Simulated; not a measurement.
Computed with DFT PBE, scalar-relativistic, plane waves, PAW. The screen uses 420 eV, coarse Γ-centred meshes (up to 0.6 Å⁻¹ on the start cell), Gaussian smearing of 0.2 eV, tolerances of 0.08 eV/Å and 0.8 GPa and 16 steps at most, with the symmetry of each start kept. No spin polarisation. Energies are free energies per atom, good to about 0.1 eV/atom between metallic cells, end volumes are rough, and groups of ends are read at 0.1 Å.

Two unrelaxed guesses for Al₂H:

A.

```yaml
crystal:
  lattice:
    - [4.44380, 0.00000, 0.00000]
    - [-2.22190, 3.84844, 0.00000]
    - [0.00000, 0.00000, 5.60176]
  atoms:
    - { symbol: Al, position: [0.00000, 0.00000, 0.74349] }
    - { symbol: Al, position: [0.00000, 0.00000, 0.25651] }
    - { symbol: Al, position: [0.33333, 0.66667, 0.50000] }
    - { symbol: Al, position: [0.66667, 0.33333, 0.50000] }
    - { symbol: H, position: [0.00000, 0.00000, 0.00000] }
    - { symbol: H, position: [0.00000, 0.00000, 0.50000] }
```

B.

```yaml
crystal:
  lattice:
    - [2.29226, 0.00000, 0.00000]
    - [0.00000, 4.14186, 0.00000]
    - [0.00000, 0.00000, 4.33124]
  atoms:
    - { symbol: Al, position: [0.00000, 0.77783, 0.50000] }
    - { symbol: Al, position: [0.00000, 0.22217, 0.50000] }
    - { symbol: H, position: [0.00000, 0.00000, 0.00000] }
```

Question: Compare their energies before and after the relaxation.

Answer: As given, A is lower by 1.32 eV/atom. Relaxed, B is lower by 0.22 eV/atom, so the order turns round. A goes from P6/mmm at 16.0 Å³/atom to P6/mmm at 19.2 Å³/atom and gains 0.36 eV/atom. B goes from Pmmm at 13.7 Å³/atom to Pmmm at 14.2 Å³/atom and gains 1.89 eV/atom. The closest pair in A goes from Al–H at 1.36 Å to Al–H at 1.67 Å. The closest pair in B goes from Al–Al at 1.84 Å to Al–H at 2.03 Å. At the end: counting H atoms around Al (those within 1.25 times the shortest such distance or 1.15 times the sum of covalent radii, 1.27 where that leaves under three; the shortest distance is added where it exceeds 1.18 times the sum of covalent radii; a slash parts the counts of unlike sites), A has Al 2/3 from 2.5 Å and B has Al 2. The lowest end among all the guesses of this search lies 0.21 eV/atom under the better of the two.

With hydrogen, zero-point motion can shift such differences by 10 meV/atom or more.

Of two of the runs behind this (PBE cell relaxation; inputs of 3 to 6 atoms), the shorter needed 8.9 s of wall time and the longer 20 s, on one thread of Arm Neoverse V2. Launch command: `dft run input.yaml --threads 1 --pin off --max-ram 2560MiB --backend cpu --events-out ev --progress --plain --runs-dir out`. The hosts were shared with other jobs. The program was a development build.
